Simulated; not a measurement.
An input (plane waves, PAW) for FeCl₃ (ReO3-type structure) that has something wrong with it:

```yaml
crystal:
  lattice:
    - [4.7915452321, 0.0, 4.7915452321]
    - [0.0, 4.7915452321, 4.7915452321]
    - [0.0, 0.0, 9.5830904642]
  atoms:
    - { symbol: Xx, position: [0.0, 0.0, 0.0], spin: 5.0 }
    - { symbol: Cl, position: [0.5, 0.0, 0.75] }
    - { symbol: Cl, position: [0.0, 0.0, 0.25] }
    - { symbol: Cl, position: [0.0, 0.5, 0.75] }
    - { symbol: Fe, position: [0.0, 0.0, 0.5], spin: -5.0 }
    - { symbol: Cl, position: [0.5, 0.0, 0.25] }
    - { symbol: Cl, position: [0.0, 0.0, 0.75] }
    - { symbol: Cl, position: [0.0, 0.5, 0.25] }
basis:
  ecutwfc: 420
  ecutrho_ratio: 4
kpoints:
  mp_grid: { grid: [6, 6, 3] }
hamiltonian:
  xc: pbe
  hubbard: { sites: [{ species: Fe, l: d, u_eff: 4.0 }] }
scf:
  occupations: { method: gaussian, width: 0.05 }
  max_iter: 50
output:
  forces: true
  stress: true
magnetization:
  spin_polarized: true
```

Launched as:
```sh
dft run input.yaml --threads 2 --pin off --max-ram 2662MiB --backend cpu --events-out ev --progress --plain --runs-dir out
```

Question: What is wrong with it?

Answer: An unknown element. Against the sound input: crystal.atoms[0].symbol: "Fe" → "Xx" (the cap on iterations is only a precaution).

What the program printed:

```
Error: YAML parse error: error: line 7 column 17: `Xx` is not an element symbol (H … Og, case-exact)
```

The input was refused before any iteration. It ran for 0.02 s on 2 threads of Arm Neoverse V1, on a shared host, peak memory 0.02 GiB. The run before the change (PBE+U (U_eff = 4 eV on Fe 3d), 420 eV, 6×6×3 mesh) gave:

```tsv
run	P (GPa)	gap on the mesh (eV)	cell moment (μB)	largest force component (eV/Å)
sound	0.0	0.53	0.00	0.000
```

The two runs also differ in their start: the sound one had the moments 4.25, 0.00, 0.00, 0.00, -4.25, 0.00, 0.00, 0.00 μB typed, and went on from the state of an earlier run.

This is a trial structure; measured cells of the compound in the Crystallography Open Database are in space group R-3. The ideal cubic cell shuts out tilts of the octahedra, which such structures often take.

Of that run: Open d and f shells can converge to several self-consistent states; this is the one that the run reached. The program warned that the potential is rough where the density is thin (voids or gaps), so long spacings are poorly fixed.
